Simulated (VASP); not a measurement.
# SnGe2 (Fm-3m) in VASP: notebook

One crystal, SnGe2, is run at these levels: PBEsol; tasks: single point.

Everything below comes from runs of VASP 6.6.1. Logs are shortened: lines on timing, memory, paths and dates and some standing lists are left out, and cuts for length are marked.

## 1. The crystal as given

Symmetry: Fm-3m, No. 225, cubic system. The conventional cell has a = 6.631 Å, b = 6.631 Å, c = 6.631 Å, α = 90.00°, β = 90.00°, γ = 90.00°. Sn (site symmetry m-3m) has 8 Ge at 2.87 Å as nearest neighbours. Ge (site symmetry -43m) is surrounded by 4 Sn at 2.87 Å.

The cell comes from a database or a generator and needn't be the stable form of this composition.

## 2. Single point, PBEsol

Input file INCAR:

```
SYSTEM = SnGe2
  PREC = Accurate
  ENCUT = 520
  EDIFF = 1E-7
  ISMEAR = 0
  SIGMA = 0.05
  LREAL = .FALSE.
  LASPH = .TRUE.
  NELM = 80
  ALGO = Normal
  ISIF = 2
  LWAVE = .FALSE.
  LCHARG = .FALSE.
  GGA = PS
  NBANDS = 28
```

Input file KPOINTS:

```
Automatic mesh
0
G
  4 4 4
  0 0 0
```

Input file POSCAR:

```
SnGe2
1.0
    0.0000000000      3.3155212612      3.3155212612
    3.3155212612      0.0000000000      3.3155212612
    3.3155212612      3.3155212612      0.0000000000
Sn Ge
1 2
Direct
    0.0000000000      0.0000000000      0.0000000000
    0.2500000000      0.2500000000      0.2500000000
    0.7500000000      0.7500000000      0.7500000000
```

Potentials or basis: VASP PAW PBE potentials, release 64 (Sn_d, Ge_d).

Started as:

```bash
cat potpaw_PBE.64/Sn_d/POTCAR potpaw_PBE.64/Ge_d/POTCAR > POTCAR
mpirun -np 1 vasp_std > vasp.out
```

OUTCAR:

```text
SYSTEM = SnGe2
   PREC = Accurate
   ENCUT = 520
   EDIFF = 1E-7
   ISMEAR = 0
   LREAL = .FALSE.
   LASPH = .TRUE.
   NELM = 80
   ISIF = 2
   GGA = PS

 ion  position               nearest neighbor table
   1  0.000  0.000  0.000-   3 2.87   3 2.87   3 2.87   2 2.87   3 2.87   2 2.87   2 2.87   2 2.87

   2  0.250  0.250  0.250-   1 2.87   1 2.87   1 2.87   1 2.87
   3  0.750  0.750  0.750-   1 2.87   1 2.87   1 2.87   1 2.87

  LATTYP: Found a face centered cubic cell.
 ALAT       =     6.6310425224

  Lattice vectors:

 A1 = (   0.0000000000,   3.3155212612,   3.3155212612)
 A2 = (   3.3155212612,   0.0000000000,   3.3155212612)
 A3 = (   3.3155212612,   3.3155212612,   0.0000000000)

Analysis of symmetry for initial positions (statically):
=====================================================================
 Subroutine PRICEL returns:
 Original cell was already a primitive cell.

 Routine SETGRP: Setting up the symmetry group for a
 face centered cubic supercell.

 Subroutine GETGRP returns: Found 48 space group operations
 (whereof 48 operations were pure point group operations)
 out of a pool of 48 trial point group operations.

The static configuration has the point symmetry O_h .

Analysis of symmetry for dynamics (positions and initial velocities):
=====================================================================
 Subroutine PRICEL returns:
 Original cell was already a primitive cell.

 Routine SETGRP: Setting up the symmetry group for a
 face centered cubic supercell.

 Subroutine GETGRP returns: Found 48 space group operations
 (whereof 48 operations were pure point group operations)
 out of a pool of 48 trial point group operations.

The dynamic configuration has the point symmetry O_h .

 Subroutine INISYM returns: Found 48 space group operations
 (whereof 48 operations are pure point group operations),
 and found     1 'primitive' translations

----------------------------------------------------------------------------------------

                                     Primitive cell

  volume of cell :      72.8929

  direct lattice vectors                    reciprocal lattice vectors
     0.000000000  3.315521261  3.315521261    -0.150805849  0.150805849  0.150805849
     3.315521261  0.000000000  3.315521261     0.150805849 -0.150805849  0.150805849
     3.315521261  3.315521261  0.000000000     0.150805849  0.150805849 -0.150805849

  length of vectors
     4.688855134  4.688855134  4.688855134     0.261203393  0.261203393  0.261203393

  position of ions in fractional coordinates (direct lattice)
     0.000000000  0.000000000  0.000000000
     0.250000000  0.250000000  0.250000000
     0.750000000  0.750000000  0.750000000

  ion indices of the primitive-cell ions
   primitive index   ion index
                 1           1
                 2           2
                 3           3

----------------------------------------------------------------------------------------

 KPOINTS: Automatic mesh

Automatic generation of k-mesh.
 Grid dimensions read from file:
 generate k-points for:    4    4    4

 Generating k-lattice:

  Cartesian coordinates                     Fractional coordinates (reciprocal lattice)
    -0.037701462  0.037701462  0.037701462     0.250000000  0.000000000  0.000000000
     0.037701462 -0.037701462  0.037701462     0.000000000  0.250000000  0.000000000
     0.037701462  0.037701462 -0.037701462     0.000000000  0.000000000  0.250000000

  Length of vectors
     0.065300848  0.065300848  0.065300848

  Shift w.r.t. Gamma in fractional coordinates (k-lattice)
     0.000000000  0.000000000  0.000000000

 Subroutine IBZKPT returns following result:
 ===========================================

 Found      8 irreducible k-points:

 Following reciprocal coordinates:
            Coordinates               Weight
  0.000000  0.000000  0.000000      1.000000
  0.250000  0.000000  0.000000      8.000000
  0.500000  0.000000  0.000000      4.000000
  0.250000  0.250000  0.000000      6.000000
  0.500000  0.250000  0.000000     24.000000
 -0.250000  0.250000  0.000000     12.000000
  0.500000  0.500000  0.000000      3.000000
 -0.250000  0.500000  0.250000      6.000000
   k-points           NKPTS =      8   k-points in BZ     NKDIM =      8   number of bands    NBANDS=     28
   number of dos      NEDOS =    301   number of ions     NIONS =      3
   total plane-waves  NPLWV =  46656
   dimension x,y,z NGX =    36 NGY =   36 NGZ =   36
   dimension x,y,z NGXF=    72 NGYF=   72 NGZF=   72
   ions per type =               1   2
   NGX,Y,Z   is equivalent  to a cutoff of  12.76, 12.76, 12.76 a.u.
   NGXF,Y,Z  is equivalent  to a cutoff of  25.53, 25.53, 25.53 a.u.
 SYSTEM =  SnGe2
   PREC   = accura    normal or accurate (medium, high low for compatibility)
   ISTART =      0    job   : 0-new  1-cont  2-samecut
   ICHARG =      2    charge: 1-file 2-atom 10-const
   ISPIN  =      1    spin polarized calculation?
   LNONCOLLINEAR =      F non collinear calculations
   LSORBIT =      F    spin-orbit coupling
   LASPH  =      T    aspherical Exc in radial PAW
   ENCUT  =  520.0 eV  38.22 Ry    6.18 a.u.   8.72  8.72  8.72*2*pi/ulx,y,z
   NELM   =     80;   NELMIN=  2; NELMDL= -5     # of ELM steps
   EDIFF  = 0.1E-06   stopping-criterion for ELM
   LREAL  =      F    real-space projection
   EDIFFG = 0.1E-05   stopping-criterion for IOM
   NSW    =      0    number of steps for IOM
   IBRION =     -1    ionic relax: 0-MD 1-quasi-New 2-CG
   NFREE  =      0    steps in history (QN), initial steepest desc. (CG)
   ISIF   =      2    stress and relaxation
   ISYM   =      2    0-nonsym 1-usesym 2-fastsym
   POTIM  = 0.5000    time-step for ionic-motion
   TEBEG  =    0.0;   TEEND  =   0.0 temperature during run
   PSTRESS=    0.0 pullay stress
   NELECT =      42.0000    total number of electrons
   NUPDOWN=      -1.0000    fix difference up-down
   EMIN   =  10.00;   EMAX   =-10.00  energy-range for DOS
   EFERMI =   0.00;   METHOD = LEGACY
   ISMEAR =     0;   SIGMA  =   0.05  broadening in eV -4-tet -1-fermi 0-gaus
   EFERMI_NEDOS =   21; number of points for ismear=-14 and -15
   IALGO  =     38    algorithm
   IMIX   =      4    mixing-type and parameters
     AMIX     =   0.40;   BMIX     =  1.00
     AMIX_MAG =   1.60;   BMIX_MAG =  1.00
  volume/ion in A,a.u.               =      24.30       163.97
  Fermi-wavevector in a.u.,A,eV,Ry     =   1.362269  2.574315 25.249366  1.855776
  Thomas-Fermi vector in A             =   2.488773
   LORBIT       =      0    0 simple, 1 ext, 2 COOP (PROOUT), +10 PAW based schemes
   GGA     = PS    functional components
   LHFCALC =     F    Hartree Fock is set to
   AEXX    =    0.0000 exact exchange contribution
   IVDW    =     0    specifies the selected vdW correction
   LEPSILON=     F    determine dielectric tensor
   LRPA    =     F    only Hartree local field effects (RPA)
 non-spin polarized calculation
 Gauss-broadening in eV      SIGMA  =   0.05
  energy-cutoff  :      520.00
  volume of cell :       72.89
 maximum number of plane-waves:      1989
 NGX is ok and might be reduce to    36
   NGX = 17   NGY = 17   NGZ = 17

 number of electron      41.9999979 magnetization

 Free energy of the ion-electron system (eV)
  ---------------------------------------------------
  ext. energy  EPLUGINS =         0.00000000
  ---------------------------------------------------
  free energy    TOTEN  =       -12.97940817 eV

  energy without entropy =      -12.97674670  energy(sigma->0) =      -12.97807743

 E-fermi :   6.1805     XC(G=0): -10.2955

 val. band max:        5.8289619810   @ k =   0.2500   0.0000   0.0000
 cond. band min:       6.1805804384   @ k =   0.2500   0.2500   0.0000
 fundamental gap:      0.3516184574
 Fermi energy:         6.1805231010

 k-point     1 :       0.0000    0.0000    0.0000
  band No.  band energies     occupation
      1     -18.7161      2.00000
      2     -18.7161      2.00000
      3     -18.7057      2.00000
      4     -18.7057      2.00000
      5     -18.7057      2.00000
      6     -18.6849      2.00000
[... 20 lines left out ...]
     27       9.1780      0.00000
     28      11.7770      0.00000

 k-point     2 :       0.2500    0.0000    0.0000
  band No.  band energies     occupation
      1     -18.7073      2.00000
      2     -18.7073      2.00000
      3     -18.7045      2.00000
      4     -18.7028      2.00000
      5     -18.7028      2.00000
      6     -18.6879      2.00000
[... 20 lines left out ...]
     27      10.2853      0.00000
     28      14.1459      0.00000

 k-point     3 :       0.5000    0.0000    0.0000
  band No.  band energies     occupation
      1     -18.6982      2.00000
      2     -18.6965      2.00000
      3     -18.6965      2.00000
      4     -18.6942      2.00000
      5     -18.6942      2.00000
      6     -18.6920      2.00000
[... 20 lines left out ...]
     27      12.1916      0.00000
     28      13.8081      0.00000

 k-point     4 :       0.2500    0.2500    0.0000
  band No.  band energies     occupation
      1     -18.7142      2.00000
      2     -18.7078      2.00000
      3     -18.7014      2.00000
      4     -18.7014      2.00000
      5     -18.6976      2.00000
      6     -18.6890      2.00000
[... 20 lines left out ...]
     27      10.9670      0.00000
     28      12.4558      0.00000

 k-point     5 :       0.5000    0.2500    0.0000
  band No.  band energies     occupation
      1     -18.7054      2.00000
      2     -18.7050      2.00000
      3     -18.6965      2.00000
      4     -18.6957      2.00000
      5     -18.6954      2.00000
      6     -18.6937      2.00000
[... 20 lines left out ...]
     27      12.3250      0.00000
     28      13.7861      0.00000

 k-point     6 :      -0.2500    0.2500    0.0000
  band No.  band energies     occupation
      1     -18.7054      2.00000
      2     -18.7027      2.00000
      3     -18.6998      2.00000
      4     -18.6954      2.00000
      5     -18.6953      2.00000
      6     -18.6913      2.00000
[... 20 lines left out ...]
     27      12.2823      0.00000
     28      12.9430      0.00000

 k-point     7 :       0.5000    0.5000    0.0000
  band No.  band energies     occupation
      1     -18.7124      2.00000
      2     -18.7098      2.00000
      3     -18.6968      2.00000
      4     -18.6968      2.00000
      5     -18.6961      2.00000
      6     -18.6932      2.00000
[... 20 lines left out ...]
     27      12.4250      0.00000
     28      13.6815      0.00000

 k-point     8 :      -0.2500    0.5000    0.2500
  band No.  band energies     occupation
      1     -18.7030      2.00000
      2     -18.7021      2.00000
      3     -18.7021      2.00000
      4     -18.7000      2.00000
      5     -18.6948      2.00000
      6     -18.6948      2.00000
[... 20 lines left out ...]
     27      12.2082      0.00000
     28      15.0301      0.00000

------------------------ aborting loop because EDIFF is reached ----------------------------------------

  FORCE on cell =-STRESS in cart. coord.  units (eV):
  Direction    XX          YY          ZZ          XY          YZ          ZX
  --------------------------------------------------------------------------------------
  -------------------------------------------------------------------------------------
  Total        0.1165549      0.1165549      0.1165549      0.0000000     -0.0000000     -0.0000000
  in kB        2.5618621      2.5618621      2.5618621      0.0000000     -0.0000000     -0.0000000
  external PRESSURE =       2.5618621 kB  Pullay stress =       0.0000000 kB

 VOLUME and BASIS-vectors are now :
 -----------------------------------------------------------------------------
  energy-cutoff  :      520.00
  volume of cell :       72.89
      direct lattice vectors                 reciprocal lattice vectors
     0.000000000  3.315521261  3.315521261    -0.150805849  0.150805849  0.150805849
     3.315521261  0.000000000  3.315521261     0.150805849 -0.150805849  0.150805849
     3.315521261  3.315521261  0.000000000     0.150805849  0.150805849 -0.150805849

 POSITION                                       TOTAL-FORCE (eV/Angst)
 -----------------------------------------------------------------------------------
      0.00000      0.00000      0.00000         0.000000      0.000000      0.000000
      1.65776      1.65776      1.65776        -0.000000     -0.000000     -0.000000
      4.97328      4.97328      4.97328         0.000000      0.000000      0.000000
 -----------------------------------------------------------------------------------
    total drift:                                0.000000      0.000000      0.000000

  FREE ENERGIE OF THE ION-ELECTRON SYSTEM (eV)
  ---------------------------------------------------
  free  energy   TOTEN  =       -12.9794081726 eV

  energy  without entropy=      -12.9767466957  energy(sigma->0) =      -12.97807743
```

It took 10 s on 1 thread of Intel Xeon 6975P-C (Granite Rapids), shared host; peak memory 0.2 GiB.

What came out:

- Free energy: -12.9794 eV
- Pressure: 0.3 GPa
- Band gap on the k mesh: none (metal or under the smearing width)

Caveat: the k mesh is coarse (spacing up to 0.41 Å⁻¹), so the values aren't converged; the PAW data sets were made with another functional, which shifts forces and pressure a little.

(Continued in part 2 of 2.)
